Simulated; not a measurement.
Structure: an ordered 6-atom cell of Al3AsN2 on the zincblende lattice (Imm2), at its r2SCAN minimum. It is orthorhombic, Imm2 (No. 44); a = 3.357 Å, b = 10.225 Å, c = 4.732 Å in the conventional setting, 13.54 Å³ an atom. N is surrounded by 4 Al at 1.91–1.96 Å; Al is surrounded by 3 N at 1.91–1.96 Å and 1 As at 2.40 Å; As is surrounded by 4 Al at 2.36–2.40 Å; Al is surrounded by 2 N at 1.94 Å and 2 As at 2.36 Å.

The questions ask for values computed with a PAW code on this geometry. The calculation is non-magnetic, and the structure need not be a phase that has been made.

(1) What gap does PBE give, and where are the band edges?

(2) Estimate the gap with PBE+SOC on 10×10×10.

(3) How does the gap change from PBE to r2SCAN (10×10×10)?

(4) How does the gap change from PBE to HSE06 (6×6×6)?

(5) Roughly how does the cost of the PBE+SOC run (10×10×10) compare with r2SCAN's (10×10×10)?

Answers

(1) PBE gives no gap: the lowest nominally empty band dips 0.38 eV below the top of the last filled one (its bottom at X–F₀ (0.20 of the way from X), the top at G₀–X (0.40 of the way from G₀)), so the cell is a metal or semimetal at this level.

(2) PBE+SOC gives no gap: the lowest nominally empty band dips 0.38 eV below the top of the last filled one (its bottom at X–F₀ (0.20 of the way from X), the top at G₀–X (0.40 of the way from G₀)), so the cell is a metal or semimetal at this level.

(3) With r2SCAN the bands overlap by 0.21 eV (counted from 1, band 17 peaks at G₀–X (0.49 of the way from G₀) and band 18 bottoms out at X–F₀ (0.20 of the way from X)): no gap.

(4) HSE06 gives an indirect gap of 0.01 eV, from k = (1/3, -1/2, -1/2) to X–F₀ (0.20 of the way from X); the least direct gap is 0.22 eV at Γ–X (0.67 of the way from Γ). (This is within a few times the smearing of 0.02 eV, so the filling near the edges can be smeared.)

(5) About 2.7 times as much (4 core-minutes against 90 core-seconds, on 4 threads of Arm Neoverse V1 (shared host)).

Only the levels marked +SOC include spin-orbit coupling.

Where an edge lies off the special points, it is a point of the mesh or the k point where a search put PBE's edge or least direct gap, reused for the other functionals, whose own edges may lie a little apart.

Coordinates of k points refer to the reciprocal vectors of the primitive cell of the runs.
